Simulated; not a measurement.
A plane-wave DFT run (scalar-relativistic PAW potentials unless the input names others): input and command.

```yaml
crystal:
  lattice:
    - [5.6029257872, 0.0, 0.0]
    - [-2.8014628936, 4.8522760672, 0.0]
    - [0.0, 0.0, 7.4838701417]
  atoms:
    - { symbol: Pb, position: [0.0, 0.0, 0.0] }
    - { symbol: Pb, position: [0.0, 0.0, 0.5] }
    - { symbol: I, position: [0.3333333333, 0.6666666667, 0.75] }
    - { symbol: I, position: [0.6666666667, 0.3333333333, 0.25] }
    - { symbol: Br, position: [0.3333333333, 0.6666666667, 0.25] }
    - { symbol: Br, position: [0.6666666667, 0.3333333333, 0.75] }
basis:
  ecutwfc: 420
kpoints:
  mp_grid: { grid: [12, 12, 6] }
hamiltonian:
  xc: pbe
scf:
  occupations: { method: fermi_dirac, width: 1.0 }
  max_iter: 80
output:
  forces: true
  eigenvalues: true
  stress: true
```

```bash
dft run input.yaml --threads 1 --pin off --max-ram 2560MiB --backend cpu --events-out ev --progress --plain --runs-dir out
```

Abridged log:
```
Basis set: ecut = 420 eV, 4009 PW (Γ), exchange–correlation on 80×80×108 points (8 copies of the dense FFT grid, shifted against one another)
Bands: 79, of which v1, the nominal top of the filled ones, is band 38 counted from 1 (37 counted from 0)
Symmetry: 24 space group operations
k-points: 76 of 864
SCF iter   1: F=—  HF=-44411.963503 eV  |F-HF|=—  |Δ(HF+E_count)|=         —  Δρ=1.74e-2  dr2=2.48e0  ethr=1.77e-3  ⟨swp⟩=12.3  Hψ=36370  notcnv=0
SCF iter   2: F=—  HF=-44411.673965 eV  |F-HF|=—  |Δ(HF+E_count)|=   2.90e-1  Δρ=1.17e-2  dr2=1.19e0  ethr=1.77e-3  ⟨swp⟩=1.0  Hψ=6916  notcnv=0
SCF iter   3: F=—  HF=-44411.390665 eV  |F-HF|=—  |Δ(HF+E_count)|=   2.83e-1  Δρ=1.86e-3  dr2=2.20e-2  ethr=1.57e-3  ⟨swp⟩=1.0  Hψ=6004  notcnv=0
SCF iter   4: F=—  HF=-44411.387308 eV  |F-HF|=—  |Δ(HF+E_count)|=   3.36e-3  Δρ=5.77e-4  dr2=1.28e-3  ethr=2.90e-5  ⟨swp⟩=2.0  Hψ=8095  notcnv=0
SCF iter   5: F=—  HF=-44411.387177 eV  |F-HF|=—  |Δ(HF+E_count)|=   1.31e-4  Δρ=1.57e-4  dr2=7.79e-5  ethr=1.69e-6  ⟨swp⟩=2.0  Hψ=8372  notcnv=0
SCF iter   6: F=—  HF=-44411.387307 eV  |F-HF|=—  |Δ(HF+E_count)|=   1.29e-4  Δρ=5.79e-5  dr2=1.49e-5  ethr=1.02e-7  ⟨swp⟩=2.0  Hψ=9335  notcnv=0
SCF iter   7: F=—  HF=-44411.387314 eV  |F-HF|=—  |Δ(HF+E_count)|=   7.11e-6  Δρ=1.95e-5  dr2=1.58e-6  ethr=1.96e-8  ⟨swp⟩=2.1  Hψ=8499  notcnv=0
SCF iter   8: F=—  HF=-44411.387315 eV  |F-HF|=—  |Δ(HF+E_count)|=   9.66e-7  Δρ=5.64e-6  dr2=1.25e-7  ethr=2.08e-9  ⟨swp⟩=2.1  Hψ=8772  notcnv=0
SCF iter   9: F=-44411.387315 eV  HF=-44411.387315 eV  |F-HF|=3.75e-9  |Δ(HF+E_count)|=   4.62e-8  Δρ=1.65e-6  dr2=7.22e-9  ethr=1.32e-10  ⟨swp⟩=10.3  Hψ=28625  notcnv=0
SCF 1 converged in 9 iterations: F = -44411.387315 eV  dr2 = 7.22e-9
SCF converged after 9 iterations
Free energy (F): -44411.387315 eV
Harris-Foulkes:  -44411.387315 eV  (|F-HF|=3.75e-9)
Internal energy: -44399.934136 eV  (E = F + TS)
E sigma→0 (E₀):  -44405.660725 eV
Entropy (-TS):   -11.453179 eV (-1908.863 meV/atom)
Fermi energy:    7.152294 eV
--- Forces (eV/Å), atoms counted from 1 ---
  atom   1  Pb     0.00000000     0.00000000     0.00000000
  atom   2  Pb     0.00000000     0.00000000     0.00000000
  atom   3  I      0.00000000     0.00000000     0.00000000
  atom   4  I      0.00000000     0.00000000     0.00000000
  atom   5  Br     0.00000000     0.00000000     0.00000000
  atom   6  Br     0.00000000     0.00000000     0.00000000
--- Stress (GPa, compression-positive) ---
        4.574737       0.000000       0.000000
        0.000000       4.574737       0.000000
        0.000000       0.000000       1.709449
  P = ⅓ Tr σ = 3.6196 GPa (36.196 kbar)
```

Problem. What is wrong with this input?

Solution. The fault is a smearing of electronvolts (scf.occupations: {"method": "gaussian", "width": 0.1} → {"method": "fermi_dirac", "width": 1.0}, the first being the value of the sound run). Setting it back cures it. The run converged all the same, with an energy at zero smearing 2.88 meV/atom above the reference's, pressure 3.62 GPa, largest force 0.000 eV/Å, no gap on the mesh, so convergence alone doesn't show that an input is right. A reference run on usual settings, whose relaxation ended at this geometry, converged, and the end of its own relaxation has pressure -0.03 GPa, largest force 0.000 eV/Å, no gap on the mesh.

Time: 74 s on 1 thread of Arm Neoverse V1, on a shared host, peak memory 1 GiB.